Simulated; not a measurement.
## OsO2, a known structure type with other elements, at an estimated volume

```yaml
crystal:
  lattice:
    - [4.70688, 0.00000, 0.00000]
    - [0.00000, 4.70688, 0.00000]
    - [0.00000, 0.00000, 3.09407]
  atoms:
    - { symbol: Os, position: [0.00000, 0.00000, 0.00000] }
    - { symbol: Os, position: [0.50000, 0.50000, 0.50000] }
    - { symbol: O, position: [0.30400, 0.30400, 0.00000] }
    - { symbol: O, position: [0.69600, 0.69600, 0.00000] }
    - { symbol: O, position: [0.80400, 0.19600, 0.50000] }
    - { symbol: O, position: [0.19600, 0.80400, 0.50000] }
```

Level: PBE, collinear spin; 420 eV; 5×5×8 Γ-centred mesh; fermi-dirac occupations (width 0.1 eV); the program, fixed geometry.

No atom carries over 0.3 μB, and the net moment is 0.00 μB a cell; the state need not be the lowest.

(1) Which element gives electrons and which takes them?

(2) What does the stress say?

(3) What do density and ELF say about some of the short contacts?

(4) Which atom feels the largest force, and which way?

(5) What is the formation energy?

(6) Is there a gap?

Origin: a known structure type with other elements, at an estimated volume, so it need not be a known compound. Caveats: correlation that this level lacks may open a gap in such a compound.

Run time, from a saved density: 60 s on 1 thread of AMD EPYC 9R14 (Zen 4), with other jobs on the host, peak memory 0.54 GiB. The time holds forces, stress, Bader, DOS, bands, ELF.

Answers

(1) Bader charges in e: Os +1.90, O -0.95. In the mean Os gives up most and O takes most.

(2) The pressure is -9.0 GPa (compression positive), so with the atoms held at these fractions the cell would first shrink. The principal stresses -12.6, -12.6, -1.8 GPa differ, so its shape would change too.

(3) Os–O at 2.02 Å: least valence density 0.80 e/Å³ and ELF 0.24 there. Both are smooth PAW fields, read partly inside the augmentation spheres.

(4) The largest is on O5 (and as large on other atoms): 0.26 eV/Å, components (-0.18, 0.18, 0.00). It makes 0° with the line to a nearest neighbour, Os2 at 2.02 Å, pointing towards it.

(5) -0.85 eV an atom against the elements' usual phases (free molecules for gases, crystals otherwise, with no correction for O₂ or N₂), so it is bound against them; other compounds may still compete. Relaxing would lower it.

(6) It is a metal, with about 4.5 states/eV a cell as the mean within 0.25 eV of the Fermi level, mostly Os d (77 %) and O p (22 %).
